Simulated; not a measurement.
## Cutoff convergence: H5PbCI3N2

System: H₅PbCI₃N₂ (parent space group No. 25, strained and rattled), 12 atoms in the cell.

```xyz
12
Lattice="-0.0903 0.0036 6.0527 6.2584 -0.0388 -0.0923 -0.0389 6.4984 0.0036" Properties=species:S:1:pos:R:3 pbc="T T T"
H     1.8809    2.7866    3.7898
H     1.8598    0.1362    3.8171
H     1.8729    1.3892    0.3511
H     1.8322    5.8832    5.3543
H     1.7599    3.4778    5.3252
Pb    4.9713    4.6655    1.9619
C     1.8514    1.4787    5.4102
I     5.0209    1.4039    2.0430
I     4.9165    4.6077    4.9426
I     1.8231    4.6497    1.7187
N     1.8439    0.2910    4.7612
N     1.8434    2.5912    4.8183
```

Computed with r²SCAN, plane waves, PAW datasets (generated hard set) (development build).

k-mesh 2×2×2 Γ-centred; Fermi–Dirac smearing of 0.15 eV; no spin polarisation; no spin–orbit coupling.

| cutoff (eV) | E − E(top) (meV/atom) | pressure at fixed basis (GPa) | corrected pressure (GPa) | rms force change (meV/Å) |
| --- | --- | --- | --- | --- |
| 600 | 2.0 | 3.20 | 3.26 | 4.0 |
| 700 | 0.8 | 3.23 | 3.25 | 2.0 |
| 850 | 0.0 | 3.24 | 3.25 | 0.0 |

Against the 850 eV run, total energies lie within 1 meV/atom from 700 eV on. Forces lie within 20 meV/Å (rms) from 600 eV on. The pressure at a fixed basis moves by -0.03 GPa at 600 eV.

The k-mesh is modest, so these values aren't fully converged in k. Spin–orbit coupling is left out, which matters for 6p elements such as Tl, Pb and Bi. Potentials made with PBE were used with another functional.
